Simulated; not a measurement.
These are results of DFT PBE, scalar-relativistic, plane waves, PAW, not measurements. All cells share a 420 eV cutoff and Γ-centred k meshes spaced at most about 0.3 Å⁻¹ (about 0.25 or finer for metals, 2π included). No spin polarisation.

The zero of energy is the elements' standard structures at the same level (N₂, O₂ as molecules); no fitted shifts are applied.

All energies are static (0 K, no zero-point motion). The comparison covers the computed candidates alone. Spin–orbit coupling, which can matter for Hf, is left out.

A search for Hf4N2O gave 6 distinct relaxed structures. Coordination counts N or O atoms around Hf (for each partner element, those within 1.25 times its shortest distance or 1.15 times the sum of covalent radii, where it is the nearest in units of that sum or under 1.3; a slash parts the counts of unlike sites). Cells relaxed within their symmetry can be saddle points.

Question: Which structure of Hf4N2O came out lowest?

Answer: The one with space group P-3m1 (No. 164), reached from: a cell proposed by chemical analogy. It has a = 3.179 Å, c = 10.796 Å, 13.5 Å³/atom, no gap on the mesh. Hf on its first site has 3 N at 2.25 Å, 3 O at 2.36 Å and 9 Hf at 3.18–3.21 Å; Hf on its second site is surrounded by 3 N at 2.27 Å and 12 Hf at 3.16–3.21 Å; around N lie 6 Hf at 2.25–2.27 Å; O is surrounded by 6 Hf at 2.36 Å. Its energy over the elements is −1.62 eV/atom. Whether it is stable depends on the other phases of the system, which aren't compared here. An observed structure of this formula, if there is one, may be missing.

```
Hf N O
1.0
     3.17878    0.00000    0.00000
    -1.58939    2.75291    0.00000
     0.00000    0.00000   10.79582
Hf N O
4 2 1
Direct
  0.66667 0.33333 0.86289
  0.66667 0.33333 0.38098
  0.33333 0.66667 0.13711
  0.33333 0.66667 0.61903
  0.00000 0.00000 0.74258
  0.00000 0.00000 0.25742
  0.00000 0.00000 0.00000
```

Question: How much higher is the R-3m structure with 13.6 Å³/atom and coordination Hf 3/6 (reached from: a cell proposed by chemical analogy)?

Answer: 40 meV/atom. It has no gap on its mesh.

Question: How much higher is the P4/mmm structure with 13.4 Å³/atom and coordination Hf 4/6 (reached from: a cell proposed by chemical analogy)?

Answer: 62 meV/atom. It has no gap on its mesh.

Some structure types and database cells were kept out of the candidates from the start, so a known form may be missing.
